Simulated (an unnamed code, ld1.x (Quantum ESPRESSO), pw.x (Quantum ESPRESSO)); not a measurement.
## Equation-of-state test of one PAW potential (Li (Z = 3))

```json
{
  "Element": "Li (Z = 3)",
  "Generator": "ld1.x (Quantum ESPRESSO) 7.5",
  "Type": "PAW",
  "Functional": "PBE",
  "Relativity": "scalar-relativistic",
  "Frozen core": "none",
  "Valence charge": "3",
  "Reference configuration": "1s2 2s1 2p0",
  "Partial waves": "1s (bound): rcut 0.90, rcutus 1.00 bohr; 2s (bound): rcut 0.90, rcutus 1.00 bohr; 2p (bound, empty): rcut 3.95, rcutus 4.40 bohr; 2p channel at 0.95 Ry: rcut 3.95, rcutus 4.40 bohr; 3d channel at 0.3 Ry: rcut 3.05, rcutus 3.65 bohr; 3d channel at 2.25 Ry: rcut 3.05, rcutus 3.65 bohr",
  "Local potential": "all-electron potential smoothed inside 1.50 bohr (lloc = -1)",
  "Core correction": "none",
  "Augmentation charge": "PSQ, inside the norm-conserving radii"
}
```

Atomic tests: cutoffs needed: 50 Ry and 80 Ry (the cutoffs (Ry, on a coarse ladder) from which the occupation-weighted sum of valence levels, in a spherical-Bessel basis at the reference potential, stays within 10 and 1 mRy of its value at 400 Ry); ghost test: no extra level below or beside the all-electron valence levels (s, p, d, f tested) (spherical-Bessel basis up to 400 Ry, 20 bohr box); largest excitation error: -38 meV (all-electron minus pseudo) for 1s1 2s1 2p0, out of 4 test configurations.

Crystal test: sc Li in pw.x 7.5, no spin, 12³ k-points, Fermi–Dirac smearing 0.01 Ry, cutoffs 100/800 Ry. The lattice is a test structure that the element need not adopt, and mesh and smearing are coarse.

pw.x input:

```
&control
  calculation='scf', prefix='x', pseudo_dir='./', outdir='./tmp', tstress=.true., disk_io='none'
/
&system
  ibrav=0, nat=1, ntyp=1, ecutwfc=100, ecutrho=800, nbnd=8,
  occupations='smearing', smearing='fd', degauss=0.01
/
&electrons
  conv_thr=1e-09, mixing_beta=0.4, electron_maxstep=70
/
ATOMIC_SPECIES
Li 1.0 Li.UPF
CELL_PARAMETERS angstrom
  2.74076239 0.00000000 0.00000000
  0.00000000 2.74076239 0.00000000
  0.00000000 0.00000000 2.74076239
ATOMIC_POSITIONS crystal
Li 0.0000 0.0000 0.0000
K_POINTS automatic
12 12 12 0 0 0
```

```bash
pw.x < Li.scf.in > Li.scf.out
```

**Question.** How does the run end?

**Answer.** It converges; the pressure is -0.56 GPa against -0.06 GPa from all-electron LAPW. The largest radius (4.40 bohr) exceeds half the bond length (2.59 bohr), so the spheres overlap, which is one possible source of error among others. This is a poor potential for the solid. The log shows:

```
     number of electrons       =         3.00
     number of Kohn-Sham states=            8
     kinetic-energy cutoff     =     100.0000  Ry
     charge density cutoff     =     800.0000  Ry
     scf convergence threshold =      1.0E-09
     Exchange-correlation= SLA  PW   PBX  PBC
     number of k points=    84  Fermi-Dirac smearing, width (Ry)=  0.0100
     iteration #  1     ecut=   100.00 Ry     beta= 0.40
     c_bands:  1 eigenvalues not converged
     c_bands:  1 eigenvalues not converged
     total energy              =     -15.03786610 Ry
     estimated scf accuracy    <       0.00027007 Ry
     iteration #  2     ecut=   100.00 Ry     beta= 0.40
     total energy              =     -15.03952988 Ry
     estimated scf accuracy    <       0.00009601 Ry
     iteration #  3     ecut=   100.00 Ry     beta= 0.40
     total energy              =     -15.03966593 Ry
     estimated scf accuracy    <       0.00000126 Ry
     iteration #  4     ecut=   100.00 Ry     beta= 0.40
     total energy              =     -15.03966956 Ry
     estimated scf accuracy    <       0.00000008 Ry
     iteration #  5     ecut=   100.00 Ry     beta= 0.40
     total energy              =     -15.03966976 Ry
     estimated scf accuracy    <       0.00000001 Ry
     iteration #  6     ecut=   100.00 Ry     beta= 0.40
     the Fermi energy is     0.7396 ev
!    total energy              =     -15.03966978 Ry
     estimated scf accuracy    <          8.4E-10 Ry
     smearing contrib. (-TS)   =      -0.00182973 Ry
     The total energy is F=E-TS. E is the sum of the following terms:
     one-electron contribution =     -10.72056490 Ry
     hartree contribution      =       4.26279759 Ry
     xc contribution           =      -3.64898795 Ry
     ewald contribution        =      -4.93034294 Ry
     one-center paw contrib.   =      -0.00074185 Ry
     convergence has been achieved in   6 iterations
          total   stress  (Ry/bohr**3)                   (kbar)     P=       -5.61
     Message from routine punch:
     Nothing written, as per user request (disk_io='none')
```

Timing: one of the runs behind this took 0.9 s of wall time on one thread of Arm Neoverse V2. The machine was shared with other jobs.
